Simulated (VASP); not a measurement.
# Sc (an interface model) in VASP: further runs

Aim: see how the results for Sc (an interface model) move with the level of theory and the settings. Levels: PBE, PBE+D3(BJ). Tasks: relaxation of cell and atoms, single point.

Program: VASP 6.6.1. These are calculated values, not measurements. Logs are shortened: lines on timing, memory, paths and dates and some standing lists are left out, and cuts for length are marked.

### 1 The crystal as given

The cell holds a interface, 8 atoms: a = 3.319 Å, b = 3.319 Å, c = 20.662 Å, α = 90.00°, β = 90.00°, γ = 120.00°.

The cell was built by a generator and needn't be a form met in nature.

### 2 Relaxation of cell and atoms, PBE

Input file INCAR:

```
SYSTEM = Sc
ALGO = Normal ; EDIFF = 1E-7
EDIFFG = -0.01 ; ENCUT = 520
GGA = PE ; IBRION = 2
ISIF = 3 ; ISMEAR = 1
KPAR = 2 ; LASPH = .TRUE.
LATTICE_CONSTRAINTS = .FALSE. .FALSE. .TRUE. ; LCHARG = .FALSE.
LREAL = .FALSE. ; LWAVE = .FALSE.
NELM = 120 ; NSW = 90
PREC = Accurate ; SIGMA = 0.1
```

Input file KPOINTS:

```
k-points
0
G
  16 16 4
  0 0 0
```

Input file POSCAR:

```
Sc
1.0
    3.3185146300      0.0000000000      0.0000000000
   -1.6592573100      2.8739180000      0.0000000000
    0.0000000000      0.0000000000     20.6620666200
Sc
8
Direct
    0.0000000000      0.0000000000      0.0000000000
    0.3333330000      0.6666670000      0.1250000000
    0.0000000000      0.0000000000      0.2500000000
    0.3333330000      0.6666670000      0.3750000000
    0.6666670000      0.3333330000      0.5000000000
    0.3333330000      0.6666670000      0.6250000000
    0.6666670000      0.3333330000      0.7500000000
    0.3333330000      0.6666670000      0.8750000000
```

Potentials or basis: VASP PAW PBE potentials, release 64 (Sc_sv).

Command:

```sh
cat potpaw_PBE.64/Sc_sv/POTCAR > POTCAR
mpirun -np 2 vasp_std > vasp.out
```

OUTCAR:

```text
SYSTEM = Sc
   EDIFF = 1E-7
   EDIFFG = -0.01
   ENCUT = 520
   GGA = PE
   IBRION = 2
   ISIF = 3
   ISMEAR = 1
   LASPH = .TRUE.
   LREAL = .FALSE.
   NELM = 120
   NSW = 90
   PREC = Accurate

 ion  position               nearest neighbor table
   1  0.000  0.000  0.000-   2 3.22   8 3.22   2 3.22   8 3.22   2 3.22   8 3.22
   2  0.333  0.667  0.125-   1 3.22   3 3.22   1 3.22   3 3.22   1 3.22   3 3.22
   3  0.000  0.000  0.250-   2 3.22   4 3.22   2 3.22   4 3.22   2 3.22   4 3.22
   4  0.333  0.667  0.375-   3 3.22   5 3.22   5 3.22   3 3.22   3 3.22   5 3.22
   5  0.667  0.333  0.500-   4 3.22   6 3.22   4 3.22   6 3.22   4 3.22   6 3.22
   6  0.333  0.667  0.625-   5 3.22   7 3.22   5 3.22   7 3.22   5 3.22   7 3.22
   7  0.667  0.333  0.750-   6 3.22   8 3.22   6 3.22   8 3.22   6 3.22   8 3.22
   8  0.333  0.667  0.875-   1 3.22   7 3.22   7 3.22   1 3.22   1 3.22   7 3.22

  LATTYP: Found a hexagonal cell.
 ALAT       =     3.3185146300
 C/A-ratio  =     6.2262996924

  Lattice vectors:

 A1 = (   3.3185146300,   0.0000000000,   0.0000000000)
 A2 = (  -1.6592573100,   2.8739180000,   0.0000000000)
 A3 = (   0.0000000000,   0.0000000000,  20.6620666200)

Analysis of symmetry for initial positions (statically):
=====================================================================
 Subroutine PRICEL returns:
 Original cell was already a primitive cell.

 Routine SETGRP: Setting up the symmetry group for a
 hexagonal supercell.

 Subroutine GETGRP returns: Found 24 space group operations
 (whereof  6 operations were pure point group operations)
 out of a pool of 24 trial point group operations.

The static configuration has the point symmetry C_3v.
 The point group associated with its full space group is D_6h.

Analysis of symmetry for dynamics (positions and initial velocities):
=====================================================================
 Subroutine PRICEL returns:
 Original cell was already a primitive cell.

 Routine SETGRP: Setting up the symmetry group for a
 hexagonal supercell.

 Subroutine GETGRP returns: Found 24 space group operations
 (whereof  6 operations were pure point group operations)
 out of a pool of 24 trial point group operations.

The dynamic configuration has the point symmetry C_3v.
 The point group associated with its full space group is D_6h.

 Subroutine INISYM returns: Found 24 space group operations
 (whereof  6 operations are pure point group operations),
 and found     1 'primitive' translations

----------------------------------------------------------------------------------------

[... 118 lines left out ...]
   EFERMI =   0.00;   METHOD = LEGACY
   ISMEAR =     1;   SIGMA  =   0.10  broadening in eV -4-tet -1-fermi 0-gaus
   EFERMI_NEDOS =   21; number of points for ismear=-14 and -15
   IALGO  =     38    algorithm
   IMIX   =      4    mixing-type and parameters
     AMIX     =   0.40;   BMIX     =  1.00
     AMIX_MAG =   1.60;   BMIX_MAG =  1.00
  volume/ion in A,a.u.               =      24.63       166.23
  Fermi-wavevector in a.u.,A,eV,Ry     =   1.251330  2.364670 21.304358  1.565826
  Thomas-Fermi vector in A             =   2.385282
   LORBIT       =      0    0 simple, 1 ext, 2 COOP (PROOUT), +10 PAW based schemes
   GGA     = PE    functional components
   LHFCALC =     F    Hartree Fock is set to
   AEXX    =    0.0000 exact exchange contribution
   IVDW    =     0    specifies the selected vdW correction
   LEPSILON=     F    determine dielectric tensor
   LRPA    =     F    only Hartree local field effects (RPA)
 conjugate gradient relaxation of ions
 non-spin polarized calculation
 Methfessel and Paxton  Order N= 1 SIGMA  =   0.10
  energy-cutoff  :      520.00
  volume of cell :      197.06
 maximum number of plane-waves:      5344
 NGX is ok and might be reduce to    28
   NGX = 13   NGY = 13   NGZ = 77

--------------------------------------- Ionic step        1  -------------------------------------------

 number of electron      87.9999985 magnetization

 Free energy of the ion-electron system (eV)
  ---------------------------------------------------
  ext. energy  EPLUGINS =         0.00000000
  ---------------------------------------------------
  free energy    TOTEN  =       -49.89009551 eV

  energy without entropy =      -49.88837278  energy(sigma->0) =      -49.88952127

------------------------ aborting loop because EDIFF is reached ----------------------------------------

  FORCE on cell =-STRESS in cart. coord.  units (eV):
  Direction    XX          YY          ZZ          XY          YZ          ZX
  --------------------------------------------------------------------------------------
  -------------------------------------------------------------------------------------
  Total       -0.2939895     -0.2939895      0.5524967     -0.0000000      0.0000000      0.0000000
  in kB       -2.3902897     -2.3902898      4.4920895     -0.0000000      0.0000000      0.0000000
  external PRESSURE =      -0.0961633 kB  Pullay stress =       0.0000000 kB
[... 155 lines left out ...]
--------------------------------------- Ionic step        5  -------------------------------------------

 number of electron      87.9999995 magnetization

 Free energy of the ion-electron system (eV)
  ---------------------------------------------------
  ext. energy  EPLUGINS =         0.00000000
  ---------------------------------------------------
  free energy    TOTEN  =       -49.89510121 eV

  energy without entropy =      -49.89376795  energy(sigma->0) =      -49.89465679

 E-fermi :   3.6746     XC(G=0):  -9.8628

 val. band max:        3.6735082181   @ k =   0.1875   0.1875   0.5000
 cond. band min:       3.6746166804   @ k =   0.4375   0.0000   0.0000
 fundamental gap:      0.0011084623
 Fermi energy:         3.6746031233

 k-point     1 :       0.0000    0.0000    0.0000
  band No.  band energies     occupation
      1     -45.7823      2.00000
      2     -45.7812      2.00000
      3     -45.7384      2.00000
      4     -45.7283      2.00000
      5     -45.7281      2.00000
      6     -45.7183      2.00000
[... 1309 lines left out ...]
     51       4.6659     -0.00000
     52       4.7130     -0.00000

 [... further k-points ...]

------------------------ aborting loop because EDIFF is reached ----------------------------------------

  FORCE on cell =-STRESS in cart. coord.  units (eV):
  Direction    XX          YY          ZZ          XY          YZ          ZX
  --------------------------------------------------------------------------------------
  -------------------------------------------------------------------------------------
  Total       -0.4216456     -0.4216456      0.0512218     -0.0000000      0.0000000      0.0000000
  in kB       -3.4143639     -3.4143640      0.4147793     -0.0000000      0.0000000      0.0000000
  external PRESSURE =      -2.1379829 kB  Pullay stress =       0.0000000 kB
[... 23 lines left out ...]
  FREE ENERGIE OF THE ION-ELECTRON SYSTEM (eV)
  ---------------------------------------------------
  free  energy   TOTEN  =       -49.8951012083 eV

  energy  without entropy=      -49.8937679543  energy(sigma->0) =      -49.89465679

 reached required accuracy - stopping structural energy minimisation
```

CONTCAR:

```text
Sc
   1.00000000000000
     3.3185146300000001    0.0000000000000000    0.0000000000000000
    -1.6592573100000001    2.8739180000000002    0.0000000000000000
     0.0000000000000000    0.0000000000000000   20.7458012164843133
  Sc
     8
Direct
     0.0000000000000000    0.0000000000000000    0.0009795593792007
     0.3333330000000032    0.6666669999999968    0.1250000000000000
     0.0000000000000000    0.0000000000000000    0.2490204406207993
     0.3333330000000032    0.6666669999999968    0.3750000000000000
     0.6666669999999968    0.3333330000000032    0.5009795593792008
     0.3333330000000032    0.6666669999999968    0.6250000000000000
     0.6666669999999968    0.3333330000000032    0.7490204406207992
     0.3333330000000032    0.6666669999999968    0.8750000000000000

  0.00000000E+00  0.00000000E+00  0.00000000E+00
  0.00000000E+00  0.00000000E+00  0.00000000E+00
  0.00000000E+00  0.00000000E+00  0.00000000E+00
  0.00000000E+00  0.00000000E+00  0.00000000E+00
  0.00000000E+00  0.00000000E+00  0.00000000E+00
  0.00000000E+00  0.00000000E+00  0.00000000E+00
  0.00000000E+00  0.00000000E+00  0.00000000E+00
  0.00000000E+00  0.00000000E+00  0.00000000E+00
```

Wall time 37 min (2 MPI ranks of Intel Xeon Platinum 8259CL at 2.50GHz (Skylake/Cascade Lake), shared host); peak memory 0.79 GiB.

What came out:

```
Free energy                            : -49.8951 eV
Relaxed volume                         : 24.73 Å³/atom
Relaxed cell                           : a = 3.319 Å, b = 3.319 Å, c = 20.746 Å, α = 90.00°, β = 90.00°, γ = 120.00°
Space group after relaxing (to 0.05 Å) : P6_3/mmc (No. 194)
Energy gained by relaxing              : 0.6 meV/atom
Ionic steps                            : 5
Pressure after relaxing                : -0.2 GPa
Band gap on the k mesh                 : none (metal or under the smearing width)
```

The path:
```csv
step,energy change (eV),largest force (eV/Å),pressure (GPa),volume (Å³)
1,0.0000,0.0924,-0.01,197.06
2,-0.0026,0.0717,-0.18,197.71
3,-0.0035,0.0539,-0.34,198.32
4,-0.0044,0.0348,-0.30,198.15
5,-0.0050,0.0019,-0.21,197.86
```

Final structure:
```
Sc
1.0
     3.31851    0.00000    0.00000
    -1.65926    2.87392    0.00000
     0.00000    0.00000   20.74580
Sc
8
Direct
  0.00000 0.00000 0.00098
  0.33333 0.66667 0.12500
  0.00000 0.00000 0.24902
  0.33333 0.66667 0.37500
  0.66667 0.33333 0.50098
  0.33333 0.66667 0.62500
  0.66667 0.33333 0.74902
  0.33333 0.66667 0.87500
```

### 3 Single point, PBE

This run uses another cell than the first one, of 24.73 Å³/atom, 1.004 times its volume.

Input file INCAR:

```
SYSTEM = Sc
PREC = Accurate
ENCUT = 520
EDIFF = 1E-7
ISMEAR = 1
SIGMA = 0.1
LREAL = .False.
LASPH = .True.
NELM = 100
ALGO = Normal
ISIF = 2
LWAVE = .False.
LCHARG = .True.
GGA = PE
LVHAR = .True.
NBANDS = 54
KPAR = 2
```

Input file KPOINTS:

```
Automatic mesh
0
Gamma
  16 16 4
  0 0 0
```

Input file POSCAR:

```
Sc                                      
1.0
    3.3185146300      0.0000000000      0.0000000000
   -1.6592573100      2.8739180000      0.0000000000
    0.0000000000      0.0000000000     20.7458012165
  Sc            
     8
Direct
     0.0000000000000000    0.0000000000000000    0.0009795593792007
     0.3333330000000032    0.6666669999999968    0.1250000000000000
     0.0000000000000000    0.0000000000000000    0.2490204406207993
     0.3333330000000032    0.6666669999999968    0.3750000000000000
     0.6666669999999968    0.3333330000000032    0.5009795593792008
     0.3333330000000032    0.6666669999999968    0.6250000000000000
     0.6666669999999968    0.3333330000000032    0.7490204406207992
     0.3333330000000032    0.6666669999999968    0.8750000000000000
```

Potentials or basis: VASP PAW PBE potentials, release 64 (Sc_sv).

Command:

```sh
cat potpaw_PBE.64/Sc_sv/POTCAR > POTCAR
mpirun -np 2 vasp_std > vasp.out
```

It took 14 min on 2 MPI ranks of Intel Xeon Platinum 8259CL at 2.50GHz (Skylake/Cascade Lake), shared host; peak memory 0.78 GiB.

The run converged. Its results:

```
Free energy            : -49.8954 eV
Pressure               : -0.2 GPa
Band gap on the k mesh : none (metal or under the smearing width)
```

Stress tensor (GPa, compression positive):
```
-0.34  0.00  0.00
 0.00 -0.34  0.00
 0.00  0.00  0.04
```

Levels at points of the mesh, in eV from the Fermi level:
| k point | band 41 | band 42 | band 43 | band 44 | band 45 | band 46 | band 47 | band 48 |
| --- | --- | --- | --- | --- | --- | --- | --- | --- |
| (0.00, 0.00, 0.00) | 0.48 | 0.56 | 0.58 | 0.94 | 0.95 | 1.42 | 1.42 | 1.45 |
| (0.50, 0.00, 0.00) | -0.50 | -0.48 | -0.48 | -0.26 | -0.25 | -0.05 | -0.04 | 0.12 |
| (0.00, 0.00, 0.50) | 0.51 | 0.51 | 0.69 | 0.69 | 1.25 | 1.25 | 1.45 | 1.45 |
| (0.50, 0.00, 0.50) | -0.53 | -0.53 | -0.35 | -0.35 | -0.14 | -0.14 | 0.04 | 0.04 |

### 4 Single point, PBE

This run uses another cell than the first one, of 24.73 Å³/atom, 1.004 times its volume.

INCAR is that of step 3.

Input file KPOINTS:

```
Automatic mesh
0
Gamma
  23 23 6
  0 0 0
```

POSCAR is that of step 3.

Potentials or basis: VASP PAW PBE potentials, release 64 (Sc_sv).

Command:

```sh
cat potpaw_PBE.64/Sc_sv/POTCAR > POTCAR
mpirun -np 2 vasp_std > vasp.out
```

OUTCAR:

```text
SYSTEM = Sc
   PREC = Accurate
   ENCUT = 520
   EDIFF = 1E-7
   ISMEAR = 1
   LREAL = .False.
   LASPH = .True.
   NELM = 100
   ISIF = 2
   GGA = PE

 ion  position               nearest neighbor table
   1  0.000  0.000  0.001-   2 3.21   2 3.21   2 3.21   8 3.24   8 3.24   8 3.24
   2  0.333  0.667  0.125-   1 3.21   3 3.21   1 3.21   3 3.21   1 3.21   3 3.21
   3  0.000  0.000  0.249-   2 3.21   2 3.21   2 3.21   4 3.24   4 3.24   4 3.24
   4  0.333  0.667  0.375-   3 3.24   5 3.24   5 3.24   3 3.24   3 3.24   5 3.24
   5  0.667  0.333  0.501-   6 3.21   6 3.21   6 3.21   4 3.24   4 3.24   4 3.24
   6  0.333  0.667  0.625-   5 3.21   7 3.21   5 3.21   7 3.21   5 3.21   7 3.21
[... 1587 lines left out ...]
  in kB       -3.3613693     -3.3613694      0.3165103     -0.0000000      0.0000000      0.0000000
  external PRESSURE =      -2.1354095 kB  Pullay stress =       0.0000000 kB

 VOLUME and BASIS-vectors are now :
 -----------------------------------------------------------------------------
  energy-cutoff  :      520.00
  volume of cell :      197.86
      direct lattice vectors                 reciprocal lattice vectors
     3.318514630  0.000000000  0.000000000     0.301339639  0.173978519  0.000000000
    -1.659257310  2.873918000  0.000000000     0.000000000  0.347957040  0.000000000
     0.000000000  0.000000000 20.745801216     0.000000000  0.000000000  0.048202525

 POSITION                                       TOTAL-FORCE (eV/Angst)
 -----------------------------------------------------------------------------------
      0.00000      0.00000      0.02032         0.000000     -0.000000      0.002703
     -0.00000      1.91595      2.59323         0.000000     -0.000000     -0.000000
      0.00000      0.00000      5.16613         0.000000     -0.000000     -0.002703
     -0.00000      1.91595      7.77968        -0.000000      0.000000     -0.000000
      1.65926      0.95797     10.39322        -0.000000      0.000000      0.002703
     -0.00000      1.91595     12.96613        -0.000000      0.000000     -0.000000
      1.65926      0.95797     15.53903        -0.000000      0.000000     -0.002703
     -0.00000      1.91595     18.15258         0.000000      0.000000     -0.000000
 -----------------------------------------------------------------------------------
    total drift:                                0.003703     -0.002138      0.000000

  FREE ENERGIE OF THE ION-ELECTRON SYSTEM (eV)
  ---------------------------------------------------
  free  energy   TOTEN  =       -49.8955958201 eV

  energy  without entropy=      -49.8938892735  energy(sigma->0) =      -49.89502697
```

OSZICAR:

```text
N       E                     dE             d eps       ncg     rms          rms(c)
DAV:   1     0.197433779011E+04    0.19743E+04   -0.37846E+04 24264   0.173E+03
DAV:   2     0.106025463960E+03   -0.18683E+04   -0.18491E+04 34168   0.822E+02
DAV:   3    -0.460823343657E+02   -0.15211E+03   -0.14717E+03 39616   0.323E+02
DAV:   4    -0.550124863211E+02   -0.89302E+01   -0.84587E+01 40488   0.619E+01
DAV:   5    -0.555120720737E+02   -0.49959E+00   -0.48277E+00 40144   0.140E+01    0.151E+01
DAV:   6    -0.508798264844E+02    0.46322E+01   -0.15400E+01 30760   0.268E+01    0.545E+00
DAV:   7    -0.527023094611E+02   -0.18225E+01   -0.30302E+01 37808   0.201E+01    0.826E+00
DAV:   8    -0.499869373381E+02    0.27154E+01   -0.11328E+01 37168   0.139E+01    0.252E+00
DAV:   9    -0.499268829757E+02    0.60054E-01   -0.15876E+00 36728   0.608E+00    0.127E+00
DAV:  10    -0.499020028178E+02    0.24880E-01   -0.11656E-01 36448   0.190E+00    0.603E-01
DAV:  11    -0.498960129423E+02    0.59899E-02   -0.22534E-02 40976   0.101E+00    0.195E-01
DAV:  12    -0.498957462038E+02    0.26674E-03   -0.38028E-03 34288   0.656E-01    0.945E-02
DAV:  13    -0.498956502370E+02    0.95967E-04   -0.28996E-03 36944   0.320E-01    0.454E-02
DAV:  14    -0.498956336666E+02    0.16570E-04   -0.19777E-04 33864   0.106E-01    0.356E-02
DAV:  15    -0.498955975912E+02    0.36075E-04   -0.13957E-04 35880   0.742E-02    0.942E-03
DAV:  16    -0.498955953362E+02    0.22550E-05   -0.19875E-05 36584   0.283E-02    0.184E-03
DAV:  17    -0.498955957565E+02   -0.42030E-06   -0.14300E-06 31744   0.940E-03    0.133E-03
DAV:  18    -0.498955958201E+02   -0.63546E-07   -0.12059E-07 19576   0.298E-03
   1 F= -.49895596E+02 E0= -.49895027E+02  d E =-.170655E-02
```

It took 29 min on 2 MPI ranks of Intel Xeon Platinum 8259CL at 2.50GHz (Skylake/Cascade Lake), shared host; peak memory 1.5 GiB.

Results:

| Property | Result |
| --- | --- |
| Free energy | -49.8956 eV |
| Pressure | -0.2 GPa |
| Band gap on the k mesh | none (metal or under the smearing width) |

Forces on the atoms (eV/Å):
```
Sc   0.000  0.000  0.003
Sc   0.000  0.000  0.000
Sc   0.000  0.000 -0.003
Sc   0.000  0.000  0.000
Sc   0.000  0.000  0.003
Sc   0.000  0.000  0.000
Sc   0.000  0.000 -0.003
Sc   0.000  0.000  0.000
```

### 5 Single point, PBE

This run uses another cell than the first one, of 24.73 Å³/atom, 1.004 times its volume.

INCAR is that of step 4.

Input file KPOINTS:

```
Automatic mesh
0
Gamma
  5 5 2
  0 0 0
```

POSCAR is that of step 4.

Command:

```sh
cat potpaw_PBE.64/Sc_sv/POTCAR > POTCAR
mpirun -np 2 vasp_std > vasp.out
```

It took 99 s on 2 MPI ranks of Intel Xeon Platinum 8259CL at 2.50GHz (Skylake/Cascade Lake), shared host; peak memory 0.36 GiB.

It converged, with:

- Free energy: -49.8119 eV
- Pressure: -0.1 GPa
- Largest force: 0.015 eV/Å
- Band gap on the k mesh: none (metal or under the smearing width)

Forces on the atoms (eV/Å):
```
Sc   0.000  0.000  0.015
Sc   0.000  0.000  0.000
Sc   0.000  0.000 -0.015
Sc   0.000  0.000  0.000
Sc   0.000  0.000  0.015
Sc   0.000  0.000  0.000
Sc   0.000  0.000 -0.015
Sc   0.000  0.000  0.000
```

Levels at points of the mesh, in eV from the Fermi level:
```
           k point  band 42  band 43  band 44  band 45  band 46  band 47
(0.00, 0.00, 0.00)     0.56     0.59     0.94     0.95     1.42     1.42
(0.00, 0.00, 0.50)     0.52     0.70     0.70     1.26     1.26     1.45
```

Caveat: the k mesh is coarse (spacing up to 0.44 Å⁻¹), so the values aren't converged.

(Continued in part 2 of 2.)
